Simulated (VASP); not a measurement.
# Ti2C (P4_2/mnm) in VASP: density of states with PBE

Aim: the density of states of Ti2C with PBE.

All numbers are computed with VASP 6.6.1; they aren't measurements. Logs are shortened: lines on timing, memory, paths and dates and some standing lists are left out, and cuts for length are marked.

### Step 1. The crystal as given

The structure is tetragonal, space group P4_2/mnm (No. 136). Conventional cell: a = 5.031 Å, b = 5.031 Å, c = 3.139 Å, α = 90.00°, β = 90.00°, γ = 90.00°. Ti (site symmetry m2m) has 3 C at 2.12 Å as nearest neighbours. C (site symmetry mmm) has 6 Ti at 2.12 Å as nearest neighbours.

The cell was built by a generator and needn't be a form met in nature.

### Step 2. Density of states, PBE

The input, POSCAR:

```
Ti2C
1.0
    5.0305800000      0.0000000000      0.0000000000
    0.0000000000      5.0305800000      0.0000000000
    0.0000000000      0.0000000000      3.1385300000
Ti C
4 2
Direct
    0.2013170000      0.7986830000      0.5000000000
    0.7986830000      0.2013170000      0.5000000000
    0.7013170000      0.7013170000      0.0000000000
    0.2986830000      0.2986830000      0.0000000000
    0.0000000000      0.0000000000      0.0000000000
    0.5000000000      0.5000000000      0.5000000000
```

The input, INCAR.step1:

```
SYSTEM = Ti2C
  PREC = Accurate
  ENCUT = 520
  EDIFF = 1E-6
  ISMEAR = 0
  SIGMA = 0.1
  LREAL = .FALSE.
  LASPH = .TRUE.
  NELM = 100
  ALGO = Fast
  ISIF = 2
  LWAVE = .FALSE.
  LCHARG = .TRUE.
  LMAXMIX = 4
  GGA = PE
  KPAR = 2
```

The input, KPOINTS.step1:

```
Automatic mesh
0
G
  6 6 10
  0 0 0
```

The input, INCAR.step2:

```
SYSTEM = Ti2C
  PREC = Accurate
  ENCUT = 520
  EDIFF = 1E-6
  ISMEAR = -5
  SIGMA = 0.1
  LREAL = .FALSE.
  LASPH = .TRUE.
  NELM = 100
  ALGO = Fast
  ISIF = 2
  LWAVE = .FALSE.
  LCHARG = .FALSE.
  LMAXMIX = 4
  GGA = PE
  LORBIT = 11
  KPAR = 2
  NEDOS = 2001
  ICHARG = 11
```

The input, KPOINTS.step2:

```
Automatic mesh
0
G
  9 9 15
  0 0 0
```

Potentials or basis: VASP PAW PBE potentials, release 64 (Ti_sv, C).

Command:

```bash
$ cat potpaw_PBE.64/Ti_sv/POTCAR potpaw_PBE.64/C/POTCAR > POTCAR
$ cp INCAR.step1 INCAR
$ cp KPOINTS.step1 KPOINTS
$ mpirun -np 2 vasp_std > vasp.out
$ cp INCAR.step2 INCAR
$ cp KPOINTS.step2 KPOINTS
$ mpirun -np 2 vasp_std > vasp.out
```

OUTCAR:

```text
SYSTEM = Ti2C
   PREC = Accurate
   ENCUT = 520
   EDIFF = 1E-6
   ISMEAR = -5
   LREAL = .FALSE.
   LASPH = .TRUE.
   NELM = 100
   ISIF = 2
   GGA = PE
   LORBIT = 11
   ICHARG = 11

 ion  position               nearest neighbor table
   1  0.201  0.799  0.500-   5 2.12   5 2.12   6 2.12   2 2.86
   2  0.799  0.201  0.500-   5 2.12   5 2.12   6 2.12   1 2.86
   3  0.701  0.701  0.000-   6 2.12   6 2.12   5 2.12   4 2.86
   4  0.299  0.299  0.000-   6 2.12   6 2.12   5 2.12   3 2.86
   5  0.000  0.000  0.000-   1 2.12   2 2.12   1 2.12   2 2.12   3 2.12   4 2.12
   6  0.500  0.500  0.500-   3 2.12   4 2.12   3 2.12   4 2.12   1 2.12   2 2.12

  LATTYP: Found a simple tetragonal cell.
 ALAT       =     5.0305800000
 C/A-ratio  =     0.6238902870

  Lattice vectors:

 A1 = (   5.0305800000,   0.0000000000,   0.0000000000)
 A2 = (   0.0000000000,   5.0305800000,   0.0000000000)
 A3 = (   0.0000000000,   0.0000000000,   3.1385300000)

Analysis of symmetry for initial positions (statically):
=====================================================================
 Subroutine PRICEL returns:
 Original cell was already a primitive cell.

 Routine SETGRP: Setting up the symmetry group for a
 simple tetragonal supercell.

 Subroutine GETGRP returns: Found 16 space group operations
 (whereof  8 operations were pure point group operations)
 out of a pool of 16 trial point group operations.

The static configuration has the point symmetry D_2h.
 The point group associated with its full space group is D_4h.

Analysis of symmetry for dynamics (positions and initial velocities):
=====================================================================
 Subroutine PRICEL returns:
 Original cell was already a primitive cell.

 Routine SETGRP: Setting up the symmetry group for a
 simple tetragonal supercell.

 Subroutine GETGRP returns: Found 16 space group operations
 (whereof  8 operations were pure point group operations)
 out of a pool of 16 trial point group operations.

The dynamic configuration has the point symmetry D_2h.
 The point group associated with its full space group is D_4h.

 Subroutine INISYM returns: Found 16 space group operations
 (whereof  8 operations are pure point group operations),
 and found     1 'primitive' translations

----------------------------------------------------------------------------------------

                                     Primitive cell

  volume of cell :      79.4259

  direct lattice vectors                    reciprocal lattice vectors
     5.030580000  0.000000000  0.000000000     0.198784236  0.000000000  0.000000000
     0.000000000  5.030580000  0.000000000     0.000000000  0.198784236  0.000000000
     0.000000000  0.000000000  3.138530000     0.000000000  0.000000000  0.318620501

  length of vectors
     5.030580000  5.030580000  3.138530000     0.198784236  0.198784236  0.318620501

  position of ions in fractional coordinates (direct lattice)
     0.201317000  0.798683000  0.500000000
     0.798683000  0.201317000  0.500000000
     0.701317000  0.701317000  0.000000000
     0.298683000  0.298683000  0.000000000
     0.000000000  0.000000000  0.000000000
     0.500000000  0.500000000  0.500000000

  ion indices of the primitive-cell ions
   primitive index   ion index
                 1           1
                 2           2
                 3           3
                 4           4
                 5           5
                 6           6

----------------------------------------------------------------------------------------

 KPOINTS: Automatic mesh

Automatic generation of k-mesh.
 Grid dimensions read from file:
 generate k-points for:    9    9   15

 Generating k-lattice:

  Cartesian coordinates                     Fractional coordinates (reciprocal lattice)
     0.022087137  0.000000000  0.000000000     0.111111111  0.000000000  0.000000000
     0.000000000  0.022087137  0.000000000     0.000000000  0.111111111  0.000000000
     0.000000000  0.000000000  0.021241367     0.000000000  0.000000000  0.066666667

  Length of vectors
     0.022087137  0.022087137  0.021241367

  Shift w.r.t. Gamma in fractional coordinates (k-lattice)
     0.000000000  0.000000000  0.000000000

 TETIRR: Found   1798 inequivalent tetrahedra from     7290

 Subroutine IBZKPT returns following result:
 ===========================================

 Found    120 irreducible k-points:

 Following reciprocal coordinates:
            Coordinates               Weight
  0.000000  0.000000  0.000000      1.000000
  0.111111  0.000000  0.000000      4.000000
  0.222222  0.000000  0.000000      4.000000
  0.333333  0.000000  0.000000      4.000000
  0.444444  0.000000  0.000000      4.000000
  0.111111  0.111111  0.000000      4.000000
[... 16 lines left out ...]
  0.333333  0.111111  0.066667     16.000000
  0.444444  0.111111  0.066667     16.000000
 [... further k-points ...]
   k-points           NKPTS =    120   k-points in BZ     NKDIM =    120   number of bands    NBANDS=     33
   number of dos      NEDOS =   2001   number of ions     NIONS =      6
   total plane-waves  NPLWV =  38400
   dimension x,y,z NGX =    40 NGY =   40 NGZ =   24
   dimension x,y,z NGXF=    80 NGYF=   80 NGZF=   48
   ions per type =               4   2
   NGX,Y,Z   is equivalent  to a cutoff of  13.22, 13.22, 12.71 a.u.
   NGXF,Y,Z  is equivalent  to a cutoff of  26.44, 26.44, 25.43 a.u.
 SYSTEM =  Ti2C
   PREC   = accura    normal or accurate (medium, high low for compatibility)
   ISTART =      0    job   : 0-new  1-cont  2-samecut
   ICHARG =     11    charge: 1-file 2-atom 10-const
   ISPIN  =      1    spin polarized calculation?
   LNONCOLLINEAR =      F non collinear calculations
   LSORBIT =      F    spin-orbit coupling
   LASPH  =      T    aspherical Exc in radial PAW
   ENCUT  =  520.0 eV  38.22 Ry    6.18 a.u.   9.35  9.35  5.84*2*pi/ulx,y,z
   NELM   =    100;   NELMIN=  2; NELMDL=  0     # of ELM steps
   EDIFF  = 0.1E-05   stopping-criterion for ELM
   LREAL  =      F    real-space projection
[... 7 lines left out ...]
   TEBEG  =    0.0;   TEEND  =   0.0 temperature during run
   PSTRESS=    0.0 pullay stress
   NELECT =      56.0000    total number of electrons
   NUPDOWN=      -1.0000    fix difference up-down
   EMIN   =  10.00;   EMAX   =-10.00  energy-range for DOS
   EFERMI =   0.00;   METHOD = LEGACY
   ISMEAR =    -5;   SIGMA  =   0.10  broadening in eV -4-tet -1-fermi 0-gaus
   EFERMI_NEDOS =   21; number of points for ismear=-14 and -15
   IALGO  =     68    algorithm
   IMIX   =      4    mixing-type and parameters
     AMIX     =   0.40;   BMIX     =  1.00
     AMIX_MAG =   1.60;   BMIX_MAG =  1.00
  volume/ion in A,a.u.               =      13.24        89.33
  Fermi-wavevector in a.u.,A,eV,Ry     =   1.457080  2.753482 28.886283  2.123082
  Thomas-Fermi vector in A             =   2.573923
   LORBIT       =     11    0 simple, 1 ext, 2 COOP (PROOUT), +10 PAW based schemes
   GGA     = PE    functional components
   LHFCALC =     F    Hartree Fock is set to
   AEXX    =    0.0000 exact exchange contribution
   IVDW    =     0    specifies the selected vdW correction
   LEPSILON=     F    determine dielectric tensor
   LRPA    =     F    only Hartree local field effects (RPA)
 non-spin polarized calculation
 RMM-DIIS sequential band-by-band and
 Fermi weights with tetrahedron method with Bloechl corrections
  energy-cutoff  :      520.00
  volume of cell :       79.43
 maximum number of plane-waves:      2156
 NGX is ok and might be reduce to    40

 number of electron      55.9999991 magnetization

 Free energy of the ion-electron system (eV)
  ---------------------------------------------------
  ext. energy  EPLUGINS =         0.00000000
  ---------------------------------------------------
  free energy    TOTEN  =       -53.62989513 eV

  energy without entropy =      -53.62989513  energy(sigma->0) =      -53.62989513

 E-fermi :   8.1239     XC(G=0): -11.8232

 val. band max:        8.1355666685   @ k =   0.3333   0.2222   0.2000
 cond. band min:       8.0631695104   @ k =   0.0000   0.0000   0.2667
 fundamental gap:     -0.0723971581
 Fermi energy:         8.1239063241

 k-point     1 :       0.0000    0.0000    0.0000
  band No.  band energies     occupation
      1     -48.4669      2.00000
      2     -48.3811      2.00000
      3     -48.3811      2.00000
      4     -48.3521      2.00000
      5     -24.9970      2.00000
      6     -24.9047      2.00000
[... 25 lines left out ...]
     32       9.5497      0.00000
     33       9.8429      0.00000

 k-point     2 :       0.1111    0.0000    0.0000
  band No.  band energies     occupation
      1     -48.4646      2.00000
      2     -48.3844      2.00000
      3     -48.3800      2.00000
      4     -48.3524      2.00000
      5     -24.9893      2.00000
      6     -24.8995      2.00000
[... 25 lines left out ...]
     32       9.4294      0.00000
     33       9.8822      0.00000
[... 754 lines left out ...]
     32       9.8201      0.00000
     33      10.0084      0.00000

 k-point    24 :       0.4444    0.1111    0.0667
  band No.  band energies     occupation
      1     -48.4310      2.00000
      2     -48.4171      2.00000
      3     -48.3681      2.00000
      4     -48.3625      2.00000
      5     -24.9078      2.00000
      6     -24.8796      2.00000
[... 25 lines left out ...]
     32       9.7787      0.00000
     33       9.9410      0.00000

 [... further k-points ...]

------------------------ aborting loop because EDIFF is reached ----------------------------------------

  FORCE on cell =-STRESS in cart. coord.  units (eV):
  Direction    XX          YY          ZZ          XY          YZ          ZX
  --------------------------------------------------------------------------------------
  -------------------------------------------------------------------------------------
  Total       -0.1805973     -0.1805973      0.2000901      0.0000000      0.0000000      0.0000000
  in kB       -3.6430025     -3.6430025      4.0362098      0.0000000      0.0000000      0.0000000
  external PRESSURE =      -1.0832650 kB  Pullay stress =       0.0000000 kB

 VOLUME and BASIS-vectors are now :
 -----------------------------------------------------------------------------
  energy-cutoff  :      520.00
  volume of cell :       79.43
      direct lattice vectors                 reciprocal lattice vectors
     5.030580000  0.000000000  0.000000000     0.198784236  0.000000000  0.000000000
     0.000000000  5.030580000  0.000000000     0.000000000  0.198784236  0.000000000
     0.000000000  0.000000000  3.138530000     0.000000000  0.000000000  0.318620501

 POSITION                                       TOTAL-FORCE (eV/Angst)
 -----------------------------------------------------------------------------------
      1.01274      4.01784      1.56926         0.007330     -0.007330      0.000000
      4.01784      1.01274      1.56926        -0.007330      0.007330      0.000000
      3.52803      3.52803      0.00000         0.007330      0.007330      0.000000
      1.50255      1.50255      0.00000        -0.007330     -0.007330     -0.000000
      0.00000      0.00000      0.00000         0.000000      0.000000      0.000000
      2.51529      2.51529      1.56926         0.000000      0.000000      0.000000
 -----------------------------------------------------------------------------------
    total drift:                                0.000000      0.000000      0.000000

  FREE ENERGIE OF THE ION-ELECTRON SYSTEM (eV)
  ---------------------------------------------------
  free  energy   TOTEN  =       -53.6298951258 eV

  energy  without entropy=      -53.6298951258  energy(sigma->0) =      -53.62989513

 total charge

# of ion       s       p       d       tot
------------------------------------------
    1        2.205   6.202   1.892  10.299
    2        2.205   6.202   1.892  10.299
    3        2.205   6.202   1.892  10.299
    4        2.205   6.202   1.892  10.299
    5        0.894   1.535   0.000   2.429
    6        0.894   1.535   0.000   2.429
--------------------------------------------------
tot         10.607  27.879   7.569  46.055
```

Run time: 4.8 min. Hardware: 2 MPI ranks of Intel Xeon Platinum 8488C (Sapphire Rapids), shared host; peak memory 0.35 GiB.

Results:

```
Valence electrons inside the program's atomic spheres : Ti 10.30; C 2.43
```

States per cell in windows of 0.5 eV (zero at the Fermi level; states under -8 eV left out):
| from (eV) | total | Ti1_d | Ti2_d | Ti3_d | Ti4_d | C5_p | C6_p |
| --- | --- | --- | --- | --- | --- | --- | --- |
| -8.0 | 0.00 | 0.00 | 0.00 | 0.00 | 0.00 | 0.00 | 0.00 |
| -7.5 | 0.00 | 0.00 | 0.00 | 0.00 | 0.00 | 0.00 | 0.00 |
| -7.0 | 0.00 | 0.00 | 0.00 | 0.00 | 0.00 | 0.00 | 0.00 |
| -6.5 | 0.00 | 0.00 | 0.00 | 0.00 | 0.00 | 0.00 | 0.00 |
| -6.0 | 0.00 | 0.00 | 0.00 | 0.00 | 0.00 | 0.00 | 0.00 |
| -5.5 | 0.00 | 0.00 | 0.00 | 0.00 | 0.00 | 0.00 | 0.00 |
| -5.0 | 0.29 | 0.02 | 0.02 | 0.02 | 0.02 | 0.03 | 0.03 |
| -4.5 | 2.95 | 0.14 | 0.14 | 0.14 | 0.14 | 0.29 | 0.29 |
| -4.0 | 1.26 | 0.07 | 0.07 | 0.07 | 0.07 | 0.13 | 0.13 |
| -3.5 | 1.79 | 0.11 | 0.11 | 0.11 | 0.11 | 0.21 | 0.21 |
| -3.0 | 3.16 | 0.22 | 0.22 | 0.22 | 0.22 | 0.41 | 0.41 |
| -2.5 | 2.35 | 0.16 | 0.16 | 0.16 | 0.16 | 0.31 | 0.31 |
| -2.0 | 0.63 | 0.06 | 0.06 | 0.06 | 0.06 | 0.06 | 0.06 |
| -1.5 | 0.86 | 0.10 | 0.10 | 0.10 | 0.10 | 0.03 | 0.03 |
| -1.0 | 4.65 | 0.63 | 0.63 | 0.63 | 0.63 | 0.05 | 0.05 |
| -0.5 | 2.27 | 0.33 | 0.33 | 0.33 | 0.33 | 0.03 | 0.03 |
| 0.0 | 1.83 | 0.31 | 0.31 | 0.31 | 0.31 | 0.03 | 0.03 |
| 0.5 | 1.59 | 0.29 | 0.29 | 0.29 | 0.29 | 0.02 | 0.02 |
| 1.0 | 2.56 | 0.49 | 0.49 | 0.49 | 0.49 | 0.03 | 0.03 |
| 1.5 | 2.37 | 0.47 | 0.47 | 0.47 | 0.47 | 0.03 | 0.03 |
| 2.0 | 1.12 | 0.23 | 0.23 | 0.23 | 0.23 | 0.02 | 0.02 |
| 2.5 | 0.56 | 0.12 | 0.12 | 0.12 | 0.12 | 0.00 | 0.00 |
| 3.0 | 0.00 | 0.00 | 0.00 | 0.00 | 0.00 | 0.00 | 0.00 |
| 3.5 | 0.00 | 0.00 | 0.00 | 0.00 | 0.00 | 0.00 | 0.00 |
| 4.0 | 0.00 | 0.00 | 0.00 | 0.00 | 0.00 | 0.00 | 0.00 |
| 4.5 | 0.00 | 0.00 | 0.00 | 0.00 | 0.00 | 0.00 | 0.00 |

Caveat: tetrahedron occupations give inexact forces and stress in metals.
